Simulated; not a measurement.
**Equation of state of palladium, fcc**

Computed with an electronic-structure code, DFT, LDA (PW92), plane waves (420 eV) with PAW, scalar-relativistic. The PAW files were generated under PBE, with cores re-solved for the functional.

The cell is scaled uniformly from the relaxed one, with fractional coordinates and shape fixed. Energies are extrapolated to zero smearing, pressures are those at the given smearing. Magnetic state: non-magnetic.

```json
{"V (Å³/atom)": "12.457", "E − E₀ (meV/atom)": "187.0", "P (GPa)": "40.69"}
{"V (Å³/atom)": "13.023", "E − E₀ (meV/atom)": "75.2", "P (GPa)": "23.58"}
{"V (Å³/atom)": "13.589", "E − E₀ (meV/atom)": "16.8", "P (GPa)": "10.28"}
{"V (Å³/atom)": "14.156", "E − E₀ (meV/atom)": "0.0", "P (GPa)": "-0.04"}
{"V (Å³/atom)": "14.722", "E − E₀ (meV/atom)": "15.3", "P (GPa)": "-8.02"}
{"V (Å³/atom)": "15.288", "E − E₀ (meV/atom)": "55.5", "P (GPa)": "-14.18"}
{"V (Å³/atom)": "15.854", "E − E₀ (meV/atom)": "114.8", "P (GPa)": "-18.90"}
```

Fit a third-order Birch-Murnaghan equation.

V₀ = 14.15 Å³/atom, B₀ = 227 GPa, B₀′ = 5.4.

Cost: 7 timed runs behind this (inputs of 2 atoms) needed 11 to 49 s of wall time each (median 13 s), on 4 threads (processor not recorded). The program was a development build.
